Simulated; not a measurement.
## Structure relaxation of SrZn5

The calculation used DFT PBE, scalar-relativistic, plane waves, PAW. Cutoff 420 eV, Γ-centred k mesh, Gaussian smearing, no spin polarisation in the final step.

The start puts SrZn5 on the sites of a reported Be5Au cell (F-43m, No. 216), with Sr in place of Au, Zn in place of Be, at a guessed volume.

```
CELL_PARAMETERS angstrom
0.00000 3.77615 3.77615
3.77615 0.00000 3.77615
3.77615 3.77615 0.00000
ATOMIC_POSITIONS crystal
Sr 0.00000 0.00000 0.00000
Zn 0.37500 0.87500 0.37500
Zn 0.37500 0.37500 0.87500
Zn 0.37500 0.37500 0.37500
Zn 0.87500 0.37500 0.37500
Zn 0.75000 0.75000 0.75000
```

Steps on the 4×4×4 mesh (6 atoms). 4 of 4 steps are shown, and the free energy counts from the last. Trial steps that were taken back and renewals of the plane-wave basis can be among the rows.

```csv
step,ΔF (meV/atom),V (Å³/atom),P (GPa),largest force component (eV/Å)
1,19.9,17.95,4.40,0.026
2,1.7,19.11,0.98,0.004
3,0.6,19.47,0.13,0.002
4,0.0,19.47,0.14,0.002
```

A final relaxation ran on a 8×8×8 mesh. The relaxed crystal, F-43m (No. 216):

Space group F-43m (No. 216). a = 7.781 Å, b = 7.781 Å, c = 7.781 Å, α = 90.00°, β = 90.00°, γ = 90.00°
```json
{"atom": "Sr", "site": "4a", "symmetry": "-43m", "x": "0.0000", "y": "0.0000", "z": "0.0000"}
{"atom": "Zn", "site": "16e", "symmetry": ".3m", "x": "0.6243", "y": "0.1243", "z": "0.1243"}
{"atom": "Zn", "site": "4c", "symmetry": "-43m", "x": "0.2500", "y": "0.2500", "z": "0.2500"}
```

```
Volume per atom          : 19.63 Å³
Density                  : 5.85 g/cm³
Energy over the elements : -0.07 eV/atom
Gap on the 8×8×8 mesh    : 0 eV (a metal)
```

The zero of energy is the elements' standard structures at the same level; no fitted shifts are applied.

The final run used a 8×8×8 mesh on its 6-atom cell and 0.10 eV smearing. For metals, differences of a few meV/atom aren't resolved.

A structure relaxed within its symmetry needn't be a true minimum.

Cost: 3 runs of about 1.7 core-minutes in all, on Arm Neoverse V1 (shared hosts).